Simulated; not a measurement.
# 5 guesses for Yb4Mg and where they end

Method: DFT PBE, scalar-relativistic, plane waves, PAW. Settings: cutoff 420 eV, Γ-centred meshes spaced at most about 0.3 Å⁻¹, and about 0.25 Å⁻¹ or finer for metals (2π included), Gaussian smearing. No spin polarisation in the final relaxations.

Each guess was relaxed in cell and atoms at zero pressure, within the symmetry of its start. Temperature and zero-point effects are left out. Coordination counts all near atoms (those within 1.25 times the shortest distance at each site; a plus sign parts nearer from farther groups; a slash parts the counts of unlike sites).

```tsv
guess	made from	start group	V start (Å³/atom)	end group	V end (Å³/atom)	coordination at the end	gap on mesh (eV)	E over the lowest end (meV/atom)
1	random cell	Pm-3m	23.5	?	?	?	?	?
2	Mn4N type	Pm-3m	20.7	Pm-3m	39.2	Yb 2/6, Mg 12+8	0	540
3	NbF4 type	I4/mmm	24.1	I4/mmm	38.7	Yb 1+4/2+4, Mg 6	0	0
4	random cell	F-43m	23.2	F-43m	45.9	Yb 6+3, Mg 12	0	271
5	random cell	P6/mmm	22.5	P6/mmm	42.1	Yb 5/8, Mg 6	0	239
```

Guess 1 as it starts:

```
CELL_PARAMETERS angstrom
4.89496 0.00000 0.00000
0.00000 4.89496 0.00000
0.00000 0.00000 4.89496
ATOMIC_POSITIONS crystal
Yb 0.00000 0.50000 0.50000
Yb 0.50000 0.00000 0.50000
Yb 0.50000 0.50000 0.00000
Yb 0.00000 0.00000 0.00000
Mg 0.50000 0.50000 0.50000
```

Task: Predict the end of this guess and its energy over the lowest end.

Result: It ends in space group Pm-3m (No. 221), with a = 5.954 Å, 42.2 Å³/atom and no gap. It lies 94 meV/atom over the lowest end, above guess 3 and below guess 5. Counting all near atoms, this end has Yb 2/12+8, Mg 6 and the lowest (guess 3) has Yb 1+4/2+4, Mg 6.

```
CELL_PARAMETERS angstrom
5.95400 0.00000 0.00000
0.00000 5.95400 0.00000
0.00000 0.00000 5.95400
ATOMIC_POSITIONS crystal
Yb 0.00000 0.50000 0.50000
Yb 0.50000 0.00000 0.50000
Yb 0.50000 0.50000 0.00000
Yb 0.00000 0.00000 0.00000
Mg 0.50000 0.50000 0.50000
```

Energies over the elements count from the elements' standard structures at the same level, with no fitted energy shifts.

Task: Is the lowest end bound against the elements?

Result: No: its formation energy is +0.30 eV/atom. It can't be a ground state, since the elements alone are lower.

A magnetic state wasn't ruled out in cells without spin, among them Pm-3m at 42.2 Å³/atom, Pm-3m at 39.2 Å³/atom. The 4f shell of Yb is treated without a Hubbard U. Trial moments died out on the coarse mesh in I4/mmm, P6/mmm and F-43m; another magnetic start might hold. Cells relaxed within their symmetry can be saddle points. A lower structure may well exist outside this small set. Some candidate types were left out of the draw beforehand, so a known form may be missing.

Wall times with 5 atoms in the input, where recorded: PBE single point (6 runs), 8.7 to 54 s each; PBE cell relaxation (5 runs), 68 s to 5.9 min each. They ran on one thread of Arm Neoverse V2. Launch command: `dft run input.yaml --threads 1 --pin off --max-ram 2560MiB --backend cpu --events-out ev --progress --plain --runs-dir out`. Each time covers all that its run computed. The hosts were shared, so the times are rough. The program was a development build.
